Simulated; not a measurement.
## Property card for Zn3CdSe4

Level of theory: DFT PBE, scalar-relativistic, plane waves, PAW.

Cutoff 420 eV; k points 8×8×8 on the computed 8-atom cell (Γ-centred); Gaussian smearing, width 0.02 eV; no spin polarisation.

The structure is relaxed at this level of theory with its symmetry kept, and needn't be the ground state of this composition.

Space group I-42m (No. 121), tetragonal, a = 5.850 Å, c = 11.668 Å. Zn on a site of symmetry -4 is surrounded by 4 Se at 2.50 Å; Zn on a site of symmetry -42m is surrounded by 4 Se at 2.48 Å; Cd has 4 Se at 2.66 Å; around Se lie 3 Zn at 2.48–2.50 Å and 1 Cd at 2.66 Å.

| Property | Result |
| --- | --- |
| Volume per atom | 24.95 Å³ |
| Formation energy from the elements' standard states (uncorrected) | -0.686 eV/atom |
| Kohn–Sham band gap | 0.93 eV |
| Orbital (Löwdin) character of the top 1 eV of the valence band | Se 4p 90 % |
| Orbital (Löwdin) character of the lowest 1 eV of the conduction band | Zn 4s 40 %, Se 4p 23 %, Se 4s 19 %, Cd 5s 15 % |
| Bader charge by site (e) | Zn (2 in the cell) 0.75, Zn (1 in the cell) 0.74, Cd (1 in the cell) 0.71, Se (4 in the cell) -0.74 |

The cell was found from a structure generator's guess, not taken from experiment. Kohn–Sham gaps at this level usually fall short of measured ones. Löwdin shares on free-atom orbitals overweight diffuse shells in the empty bands.

Wall times with 8 atoms in the input, where recorded: PBE cell relaxation, 4.9 min; PBE single point, 11 min. They ran on one thread of Arm Neoverse V2. Launch command: `dft run input.yaml --threads 1 --pin off --max-ram 2560MiB --backend cpu --events-out ev --progress --plain --runs-dir out`. Each time covers all that its run computed. The hosts were shared, and the program was a development build.
